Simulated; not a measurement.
HgTe under strain — field gradients at the nuclei

The cell is an entry of the Crystallography Open Database (COD), relaxed with PBE at fixed cell and then changed (z stretched by 3 %, ions relaxed).

```
Hg Te
1.0
     0.00000    3.22350    3.32021
     3.22350    0.00000    3.32021
     3.22350    3.22350    0.00000
Hg Te
1 1
Direct
  0.00000 0.00000 0.00000
  0.25000 0.25000 0.25000
```

Atom numbers follow the list; atoms alike are taken as one site, whose name carries the number of the first.

The numbers come from a DFT calculation (PBE, plane waves and PAW, scalar-relativistic, 420 eV cutoff, Γ-centred 13×13×13 k-points, Fermi–Dirac smearing 0.05 eV).

Conventions: |V_zz| ≥ |V_yy| ≥ |V_xx|, η = (V_xx − V_yy)/V_zz, C_Q = eQV_zz/h. ν_Q = 3|C_Q|/[2I(2I − 1)].

201Hg: I = 3/2, Q = 387.0 mb. Quadrupole moments are those of Pyykkö's year-2017 table.

```
site  atoms (order as listed)     first shell  C_Q (MHz)     η  ν_Q (MHz)
  Hg                        1  4 Te at 2.82 Å      -15.1  0.00       7.54
```

An axis of threefold or higher order runs through Hg, so V_zz lies along it and η is zero.

Te has no stable isotope with a ground-state quadrupole moment in the table, so these sites are left out.

With no gap above 0.1 eV, as in a metal, the gradients can converge slowly in k. Spin–orbit coupling is left out, which by the program's warning shifts gradients at and beside heavy atoms such as Hg by some per cent, and by up to a factor of two. Semilocal functionals make gaps too small and can close them, so the real compound need not be a metal.

Time and hardware: the run behind this (2 atoms in its input) took 23 s on one thread of AMD EPYC 9R14 (Zen 4), with a peak memory of 0.69 GiB. The command was `dft run input.yaml --threads 1 --pin off --max-ram 3072MiB --backend cpu --events-out ev --progress --plain --runs-dir out`. The host was shared, and the program was a development build.
